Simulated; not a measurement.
Input

```yaml
crystal:
  lattice:
    - [7.1062441494, 0.0, 0.0]
    - [0.0, 7.1062441494, 0.0]
    - [0.0, 0.0, 7.1062441494]
  atoms:
    - { symbol: Ca, position: [1.0, 0.0, 0.0] }
    - { symbol: Ca, position: [0.5, 0.5, 0.5] }
    - { symbol: Ca, position: [0.25, 0.0, 0.5] }
    - { symbol: Ca, position: [0.75, 0.0, 0.5] }
    - { symbol: Ca, position: [0.5, 0.25, 1.0] }
    - { symbol: Ca, position: [0.5, 0.75, 1.0] }
    - { symbol: Ca, position: [0.0, 0.5, 0.25] }
    - { symbol: Ca, position: [0.0, 0.5, 0.75] }
hamiltonian:
  xc: rpbe
  pseudopotentials:
    kind: paw
    paw:
      Ca: "pseudopotentials/Ca.paw"
basis:
  ecutwfc: 420
  fft_grid_basis: typed
kpoints:
  mp_grid: { grid: [5, 5, 5], shift: [0, 0, 0] }
magnetization:
  spin_polarized: false
scf:
  occupations: { method: fermi_dirac, width: 0.1 }
output:
  write_density: true
  write_potential: true
  elf: true
  volumetric_format: npy
```

Output

```
Engine: dft, x86_64-unknown-linux-gnu
Pseudopotentials: kind: paw
Pseudopotential: Ca, paw, valence charge 10, recommended cutoff 420 eV (normal) 
Functional definition: RPBE
  parameter kappa = 0.804
  parameter beta = 0.06672455060314922
  exchange = rpbe_x(kappa = kappa, mu = beta*pi^2/3)
  correlation = pbe_c(beta = beta)
Crystal: 8 atoms, lattice volume = 358.856 Å³
Basis set: ecut = 420 eV, 7075 PW (Γ)
Bands: 48, of which v1, the nominal top of the filled ones, is band 40 counted from 1 (39 counted from 0)
Symmetry: 48 space group operations
Space group: Pm-3n (ITA 223), of the structure as read, at distance tolerance 7.1e-5 Å
k-points: 10 of 125
Non-local potential: Ca, projectors of the file, l = 0: 3, l = 1: 2, l = 2: 2
PAW form: soft (Blöchl's): semilocal exchange-correlation on the pseudo side does not see the compensation charge
PAW frozen core: Ca, regenerated for the run's functional, and the local potential with it (the file was generated under x = pbe(κ = 0.804, μ = 0.2195149727645171), c = pbe(β = 0.06672455060314922))
PAW one-centre angular grid: Ca, 110 points (default); XC on 64 Gauss nodes
Initial density: superposition of atomic densities (neutral atoms: chi_scale 0, normalization atom), corrected by the library's trained network
Initial wavefunctions: pseudopotential atomic-orbital guess
Functional: x = rpbe, c = pbe(β = 0.06672455060314922)
SCF iter   1: F=—  HF=-14569.521286 eV  |F-HF|=—  |Δ(HF+E_count)|=         —  Δρ=1.66e-3  dr2=1.24e-2  ethr=1.77e-3  ⟨swp⟩=12.9  Hψ=5420  notcnv=0
automatic band count: the SCF goes on with 56 bands, as 48 were too few: the levels above may hold too much charge
SCF iter   2: F=—  HF=-14569.530690 eV  |F-HF|=—  |Δ(HF+E_count)|=   9.40e-3  Δρ=1.03e-3  dr2=5.48e-3  ethr=1.56e-5  ⟨swp⟩=2.1  Hψ=714  notcnv=0
SCF iter   3: F=—  HF=-14569.531805 eV  |F-HF|=—  |Δ(HF+E_count)|=   1.11e-3  Δρ=2.20e-4  dr2=3.67e-4  ethr=6.85e-6  ⟨swp⟩=2.0  Hψ=633  notcnv=0
SCF iter   4: F=—  HF=-14569.531752 eV  |F-HF|=—  |Δ(HF+E_count)|=   5.25e-5  Δρ=8.04e-5  dr2=1.93e-5  ethr=4.58e-7  ⟨swp⟩=2.8  Hψ=966  notcnv=0
SCF iter   5: F=—  HF=-14569.532117 eV  |F-HF|=—  |Δ(HF+E_count)|=   3.64e-4  Δρ=1.21e-5  dr2=4.93e-7  ethr=2.42e-8  ⟨swp⟩=2.0  Hψ=693  notcnv=0
SCF iter   6: F=-14569.532117 eV  HF=-14569.532117 eV  |F-HF|=9.38e-9  |Δ(HF+E_count)|=   7.09e-8  Δρ=3.96e-6  dr2=9.32e-8  ethr=1.25e-10  ⟨swp⟩=7.5  Hψ=1661  notcnv=0
SCF 1 converged in 6 iterations: F = -14569.532117 eV  dr2 = 9.32e-8
SCF converged after 6 iterations
Free energy (F): -14569.532117 eV
Harris-Foulkes:  -14569.532117 eV  (|F-HF|=9.38e-9)
Internal energy: -14569.235600 eV  (E = F + TS)
E sigma→0 (E₀):  -14569.383858 eV
Entropy (-TS):   -0.296517 eV (-37.065 meV/atom)
Fermi energy:    4.659215 eV
--- Per-component energies (eV) ---
  E_band       = -1439.954090
  E_kinetic    = 2202.504639
  E_local      = -6950.447865  (includes V_loc(G=0)·N_el)
  E_nonlocal   = 499.990398
  E_hartree    = 2336.763971
  E_xc         = -1090.909838
  E_vxc        = -1354.734946  (∫ρ·V_xc dr)
  E_paw        = -6895.248340  (= ΣΔE_a)
  E_vpaw       = -510.796503  (= ΣTr[D̂ρ^β])
  E_aug_tail   = -0.000052  (compensation charges beyond the density's cutoff)
  E_ewald      = -4671.478581
  E_core_change = -0.409932  (= ΣΔE_core)
  E_smearing   = -0.296517  (= −TS)
  E_closure    = -0.000000  (closes the sum)
  Σ components = -14569.532117   (vs F -14569.532117, Δ=0.00e0)
--- Band table (eV; the first three rows and the last of 10) ---
  k-point 0: bands = ["-37.6562", "-37.6503", "-37.6503", "-37.6447", "-37.6416", "-37.6361", "-37.6361", "-37.6361", "-18.6959", "-18.6959", "-18.6841", "-18.6033", "-18.6033", "-18.6033", "-18.5849", "-18.5849", "-18.5849", "-18.5379", "-18.5379", "-18.5379", "-18.5306", "-18.5306", "-18.5306", "-18.5302", "-18.5302", "-18.5302", "-18.5249", "-18.5249", "-18.5249", "-18.5095", "-18.5095", "-18.5095", "0.7355", "3.4159", "3.4159", "3.4731", "3.8440", "3.8440", "3.8440", "5.1275", "5.1275", "5.1275", "5.1301", "5.1301", "5.1301", "5.1932", "5.1932", "5.1932", "5.3870", "5.3870", "5.7056", "6.0709", "6.7266", "6.7266", "6.7735", "6.7735"]
  k-point 1: bands = ["-37.6553", "-37.6505", "-37.6493", "-37.6448", "-37.6418", "-37.6374", "-37.6361", "-37.6361", "-18.6963", "-18.6914", "-18.6736", "-18.6025", "-18.6025", "-18.5956", "-18.5870", "-18.5870", "-18.5792", "-18.5393", "-18.5393", "-18.5372", "-18.5353", "-18.5347", "-18.5339", "-18.5339", "-18.5309", "-18.5249", "-18.5249", "-18.5239", "-18.5239", "-18.5238", "-18.5099", "-18.5099", "0.8713", "2.6991", "3.5326", "3.5478", "3.8991", "3.8991", "4.5620", "4.7437", "4.7437", "4.8797", "4.8902", "5.1833", "5.2005", "5.2005", "5.4090", "5.5177", "5.5297", "5.5297", "5.8619", "5.8804", "6.6880", "6.6880", "6.7113", "6.7225"]
  k-point 2: bands = ["-37.6534", "-37.6515", "-37.6468", "-37.6451", "-37.6421", "-37.6404", "-37.6361", "-37.6361", "-18.6960", "-18.6936", "-18.6310", "-18.6014", "-18.6014", "-18.5895", "-18.5895", "-18.5782", "-18.5760", "-18.5637", "-18.5468", "-18.5456", "-18.5442", "-18.5442", "-18.5352", "-18.5329", "-18.5315", "-18.5315", "-18.5233", "-18.5233", "-18.5208", "-18.5208", "-18.5107", "-18.5107", "1.2684", "1.8962", "3.7945", "3.8147", "4.0404", "4.0404", "4.4273", "4.4273", "4.4409", "4.4760", "5.2486", "5.2613", "5.2613", "5.3388", "5.4374", "5.5832", "5.6491", "5.7390", "5.7390", "5.8849", "6.6785", "6.6785", "6.6927", "6.7038"]
  k-point 9: bands = ["-37.6473", "-37.6458", "-37.6458", "-37.6450", "-37.6438", "-37.6414", "-37.6414", "-37.6408", "-18.6388", "-18.6388", "-18.6376", "-18.5945", "-18.5945", "-18.5916", "-18.5728", "-18.5700", "-18.5700", "-18.5674", "-18.5619", "-18.5619", "-18.5556", "-18.5529", "-18.5386", "-18.5386", "-18.5353", "-18.5353", "-18.5347", "-18.5324", "-18.5324", "-18.5302", "-18.5297", "-18.5297", "2.2636", "2.8124", "2.8336", "2.8336", "3.3211", "3.3517", "3.3517", "3.7992", "5.4626", "5.4626", "5.5360", "5.5360", "5.5864", "5.6790", "5.6790", "5.9266", "5.9266", "5.9416", "5.9503", "6.0076", "6.0480", "6.0480", "6.3019", "6.3019"]
```

Launched by

```sh
dft run input.yaml --threads 4 --pin off --max-ram 8192MiB --backend cpu --events-out ev --progress --plain --runs-dir out
```

On 4 threads of Intel(R) Xeon(R) Platinum 8559C (Emerald Rapids) (shared host) this took about 2.2 s of wall time and 7.9 s of CPU time, with 0.78 GiB at the peak.
